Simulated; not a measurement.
An input:

```yaml
crystal:
  lattice:
    - [-1.6511317439, 1.6511317439, 1.6511317439]
    - [1.6511317439, -1.6511317439, 1.6511317439]
    - [1.6511317439, 1.6511317439, -1.6511317439]
  atoms:
    - { symbol: Nb, position: [0.0, 0.0, 0.0] }
hamiltonian:
  xc: r2scan
  pseudopotentials:
    kind: paw
    paw:
      Nb: "pseudopotentials/Nb.paw"
basis:
  ecutwfc: 500
  fft_grid_basis: typed
kpoints:
  mp_grid: { grid: [13, 13, 13], shift: [0, 0, 0] }
magnetization:
  spin_polarized: false
scf:
  occupations: { method: gaussian, width: 0.6 }
  lower_state_search: "off"
output:
  stress: true
```

and its output:

```
Engine: dft, aarch64-unknown-linux-gnu
Pseudopotentials: kind: paw
Pseudopotential: Nb, paw, valence charge 13, recommended cutoff 500 eV (meta_gga) 
Functional definition: r2SCAN
  parameter k0 = 0.174
  parameter k1 = 0.065
  parameter a1 = 4.9479
  exchange = r2scan_x(k0 = k0, k1 = k1, a1 = a1)
  correlation = r2scan_c
Crystal: 1 atoms, lattice volume = 18.005 Å³
Basis set: ecut = 500 eV, 459 PW (Γ), exchange–correlation on 96×96×96 points (64 copies of the dense FFT grid, shifted against one another)
Bands: 11, of which v1, the nominal top of the filled ones, is band 7 counted from 1 (6 counted from 0)
Symmetry: 48 space group operations
Space group: Im-3m (ITA 229), of the structure as read, at distance tolerance 2.6e-5 Å
k-points: 84 of 2197
Non-local potential: Nb, projectors of the file, l = 0: 3, l = 1: 2, l = 2: 2, l = 3: 1
PAW form: soft (Blöchl's): semilocal exchange-correlation on the pseudo side does not see the compensation charge
PAW frozen core: Nb, regenerated for the run's functional (the file was generated under x = pbe(κ = 0.804, μ = 0.2195149727645171), c = pbe(β = 0.06672455060314922))
PAW one-centre angular grid: Nb, 590 points (default); XC on 160 Gauss nodes
Initial density: superposition of atomic densities (neutral atoms: chi_scale 0, normalization atom), corrected by the library's trained network
Initial wavefunctions: pseudopotential atomic-orbital guess
Functional: x = r2scan, c = r2scan; τ floored in thin density (d = 2e-4 eV/Å³)
SCF iter   1: F=-4563.744872 eV  HF=-4563.751311 eV  |F-HF|=6.44e-3  |Δ(HF+E_count)|=         —  Δρ=1.01e-2  dr2=1.43e-2  dr2_τ=1.00e-2  ethr=1.77e-3  ⟨swp⟩=4.5  Hψ=5070  notcnv=0
SCF iter   2: F=-4563.749043 eV  HF=-4563.748708 eV  |F-HF|=3.35e-4  |Δ(HF+E_count)|=   2.60e-3  Δρ=3.42e-3  dr2=6.07e-4  dr2_τ=5.53e-4  ethr=1.10e-4  ⟨swp⟩=2.1  Hψ=2047  notcnv=0
SCF iter   3: F=-4563.749095 eV  HF=-4563.749023 eV  |F-HF|=7.14e-5  |Δ(HF+E_count)|=   3.15e-4  Δρ=1.35e-3  dr2=8.65e-5  dr2_τ=1.89e-5  ethr=4.67e-6  ⟨swp⟩=1.9  Hψ=1278  notcnv=0
SCF iter   4: F=-4563.749104 eV  HF=-4563.749104 eV  |F-HF|=1.95e-7  |Δ(HF+E_count)|=   8.06e-5  Δρ=7.06e-5  dr2=4.58e-7  dr2_τ=3.36e-8  ethr=6.65e-7  ⟨swp⟩=2.6  Hψ=1349  notcnv=0
iter 5 did not close the SCF: its close was put off for the readings that it lacked (scf_convergence_deferred on its scf_iter line)
SCF iter   5: F=-4563.749104 eV  HF=-4563.749104 eV  |F-HF|=5.09e-11  |Δ(HF+E_count)|=   2.82e-7  Δρ=2.26e-5  dr2=4.59e-8  dr2_τ=2.52e-8  ethr=3.52e-9  ⟨swp⟩=2.0  Hψ=1484  notcnv=0
SCF iter   6: F=-4563.749104 eV  HF=-4563.749104 eV  |F-HF|=4.31e-10  |Δ(HF+E_count)|=   8.31e-9  Δρ=4.75e-6  dr2=1.93e-9  dr2_τ=2.15e-10  ethr=3.53e-10  ⟨swp⟩=2.0  Hψ=3263  notcnv=0
SCF 1 converged in 6 iterations: F = -4563.749104 eV  dr2 = 1.93e-9
SCF converged after 6 iterations
Free energy (F): -4563.749104 eV
Harris-Foulkes:  -4563.749104 eV  (|F-HF|=4.31e-10)
Internal energy: -4563.534106 eV  (E = F + TS)
E sigma→0 (E₀):  -4563.641605 eV
Entropy (-TS):   -0.214999 eV (-214.999 meV/atom)
Fermi energy:    17.831622 eV
--- Per-component energies (eV) ---
  E_band       = -78.091871
  E_kinetic    = 394.389100
  E_local      = -690.887072  (includes V_loc(G=0)·N_el)
  E_nonlocal   = 119.538476
  E_hartree    = 214.568667
  E_xc         = -169.746940
  E_vxc        = -236.908170  (∫ρ·V_xc dr)
  E_paw        = -3090.272074  (= ΣΔE_a)
  E_vpaw       = -108.302943  (= ΣTr[D̂ρ^β])
  E_aug_tail   = 0.000004  (compensation charges beyond the density's cutoff)
  E_vtau       = 14.940598  (kinetic-family band-sum trace: ∫τ·v_τ [+ j·A + Jᵃ·Aᵃ] dr)
  E_ewald      = -1340.931836
  E_core_change = -0.192431  (= ΣΔE_core)
  E_smearing   = -0.214999  (= −TS)
  E_closure    = 0.000000  (closes the sum)
  Σ components = -4563.749104   (vs F -4563.749104, Δ=0.00e0)
--- Stress (GPa, compression-positive) ---
        1.207317      -0.000000       0.000000
        0.000000       1.207317       0.000000
       -0.000000       0.000000       1.207317
  P = ⅓ Tr σ = 1.2073 GPa (12.073 kbar)
```

Launched by

```sh
dft run input.yaml --threads 2 --pin off --max-ram 5120MiB --backend cpu --events-out ev --progress --plain --runs-dir out
```

On 2 threads of Arm Neoverse V1 (shared host) this took about 1.5 s of wall time and 2.8 s of CPU time, with 0.33 GiB at the peak.
